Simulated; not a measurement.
A trial cell of Ge3B2C3, before relaxation:

```cif
data_structure
_symmetry_space_group_name_H-M 'P3m1'
_symmetry_Int_Tables_number 156
_cell_length_a 3.2500
_cell_length_b 3.2500
_cell_length_c 11.6000
_cell_angle_alpha 90.000
_cell_angle_beta 90.000
_cell_angle_gamma 120.000
_cell_volume 106.11
loop_
_atom_site_label
_atom_site_type_symbol
_atom_site_symmetry_multiplicity
_atom_site_Wyckoff_symbol
_atom_site_fract_x
_atom_site_fract_y
_atom_site_fract_z
_atom_site_occupancy
Ge1 Ge 1 b 0.33333 0.66667 0.25000 1
Ge2 Ge 1 a 0.00000 0.00000 0.50000 1
Ge3 Ge 1 a 0.00000 0.00000 0.00000 1
B1 B 1 b 0.33333 0.66667 0.75000 1
B2 B 1 b 0.33333 0.66667 0.91000 1
C1 C 1 a 0.00000 0.00000 0.68000 1
C2 C 1 a 0.00000 0.00000 0.18000 1
C3 C 1 b 0.33333 0.66667 0.43000 1
```

These are results of DFT PBE, scalar-relativistic, plane waves, PAW, not measurements. Cutoff 420 eV, Gaussian smearing, Γ-centred meshes. Cell and atoms relax first on a coarse mesh, the cell is then made exact in the group found at 0.06 to 0.08 Å, and last on a converged mesh; the steps can't lower the symmetry of their start. No spin polarisation.

A guess keeps its type if space group and coordination stay and the shape of the cell changes little (axis ratios within about 15 %, angles within 6°); the volume may change.

Task: Does this structure survive the relaxation?

Result: It keeps its type. The symmetry stays P3m1 (No. 156). The volume per atom shrinks by 15.4 %, from 13.3 to 11.2 Å³. The shortest distance goes from 1.86 Å (B–B) to 1.70 Å (B–B). The ratio c/a of the conventional cell changes by a factor of 0.94. Counting neighbours within 15 % of an atom's shortest distance, the start has B 1/4, C 4, Ge 4 and the end B 1/4, C 4, Ge 4.

The last run used a 12×12×4 mesh (in the run's order of axes) for its 8-atom cell and Gaussian smearing of 0.10 eV. A structure relaxed within its symmetry needn't be a true minimum. Another cell of the same search, in C2, lies 286 meV/atom lower, so this cell isn't the stable form at this level.

In counts of neighbours, a slash parts the counts of unlike sites.

Run times: 3 of the runs behind this (PBE cell relaxation; inputs of 8 atoms) took 27 s to 2.8 min of wall time each, on one thread of Intel Xeon Platinum 8488C (Sapphire Rapids). Launch command: `dft run input.yaml --threads 1 --pin off --max-ram 2560MiB --backend cpu --events-out ev --progress --plain --runs-dir out`. The hosts were shared, so the times are rough. The program was a development build.
